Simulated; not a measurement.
## Notes on CoGeW

```
Ge W Co
1.0
     6.46659    0.09931   -0.01869
     0.05537    3.42522   -0.06166
    -0.02164   -0.12804    7.24747
Ge W Co
4 4 4
Direct
  0.76033 0.24777 0.62543
  0.74089 0.74420 0.12526
  0.27082 0.25307 0.86960
  0.23374 0.76576 0.37178
  0.02518 0.23082 0.17703
  0.48986 0.75446 0.67976
  0.52192 0.26127 0.31731
  0.97712 0.74809 0.81725
  0.14814 0.24628 0.55514
  0.35695 0.73285 0.06603
  0.64089 0.23108 0.92885
  0.86148 0.74818 0.44014
```

Level: r2SCAN, no spin polarisation; 500 eV; 3×5×3 (shifted by 0.5, 0.5, 0.5 steps) mesh; fermi-dirac occupations (width 0.1 eV); the program, fixed geometry.

Question: What do density and ELF say about some of the short contacts?

Answer: Ge–Co at 2.14 Å: least valence density 0.66 e/Å³ and ELF 0.39 there. Ge–W at 2.45 Å: least valence density 0.52 e/Å³ and ELF 0.42 there. W–Co at 2.60 Å: least valence density 0.41 e/Å³ and ELF 0.39 there. These are pseudo-fields; inside the PAW spheres they differ from the all-electron ones.

Question: Where is the largest force?

Answer: The largest is on W6: 2.12 eV/Å, components (-1.77, -0.19, -1.15). It makes 116° with the line to a nearest neighbour, Ge1 at 2.45 Å.

Question: Is it stable against the elements?

Answer: 0.24 eV an atom against the elements' usual phases (free molecules for gases, crystals otherwise, with no correction for O₂ or N₂), so at this geometry it isn't bound against them. Relaxing would lower it.

Question: Is there a gap?

Answer: It is a metal, with about 12 states/eV a cell as the mean within 0.25 eV of the Fermi level, mostly Co d (49 %) and W d (44 %).

Question: Which element gives electrons and which takes them?

Answer: Bader charges in e: Co -0.20, Ge -0.49 to -0.41, W +0.65. In the mean W gives up most and Ge takes most, against the order of Pauling's electronegativities.

Question: What does the stress say?

Answer: The pressure is -0.9 GPa (compression positive), so with the atoms held at these fractions the cell would first shrink; the forces are large, so a full relaxation may end otherwise. The principal stresses -9.3, -7.8, 14.5 GPa differ, so its shape would change too.

Origin: a cell with some sites substituted, so it need not be a known compound. Caveats: no spin polarisation, so a magnetic state may lie lower; the k mesh is coarse if the cell is a metal; atoms or cell far from equilibrium.

Time and hardware: the run behind this (12 atoms in its input) needed 2.8 min (wall time) on 2 threads (processor not recorded). The program was a development build.
